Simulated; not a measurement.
# BaGa₂H₂: stable or not

The cell was relaxed from a distorted copy of a database structure.

Level of theory: DFT PBE, scalar-relativistic, plane waves, PAW. Settings of the last relaxation (5-atom cell): 420 eV, 12×12×8 k points, Gaussian smearing of 0.10 eV, no spin polarisation.

Space group P-3m1 (No. 164). a = 4.555 Å, b = 4.555 Å, c = 4.940 Å, α = 90.00°, β = 90.00°, γ = 120.00°
```
atom  site  symmetry       x       y       z
  Ba    1a      -3m. 0.0000  0.0000  0.0000
  Ga    2d       3m. 0.6667  0.3333  0.4698
   H    2d       3m. 0.6667  0.3333  0.1257
```

Formation energies are uncorrected and refer to the elements' standard structures at the same level (H₂ as a molecule).

Problem. These tests were run: energy against the elements; random kick, then relaxation without symmetry; phonons on a 2×2×2 q mesh; elastic tensor. What do they show?

Solution.

```json
{"test": "energy against the elements", "result": "−0.45 eV/atom"}
{"test": "random kick, then relaxation without symmetry", "result": "returns"}
{"test": "phonons on a 2×2×2 q mesh", "result": "no imaginary mode on the mesh"}
{"test": "elastic tensor", "result": "least eigenvalue 26 GPa"}
```

It fails none of these tests. Competing phases weren't compared here.

With hydrogen, zero-point motion can shift formation energies by some tens of meV/atom. The kick test ran on a coarse mesh. The run for the phonons used a 12×12×8 k mesh and Fermi–Dirac smearing of 0.15 eV. The run for the elastic tensor used a 12×12×8 k mesh and Fermi–Dirac smearing of 0.15 eV.

Wall-clock times, where recorded: PBE single point (5 atoms), 4 s; PBE cell relaxation (2 runs, 5 atoms), 20 to 71 s each; PBE elastic-constant run (5 atoms), 14 min; PBE phonon run, 34 min. They ran on one thread of Intel Xeon at 2.7 GHz. The times give a sense of scale, and aren't a controlled comparison. The hosts were shared with other jobs. The program was a development build.
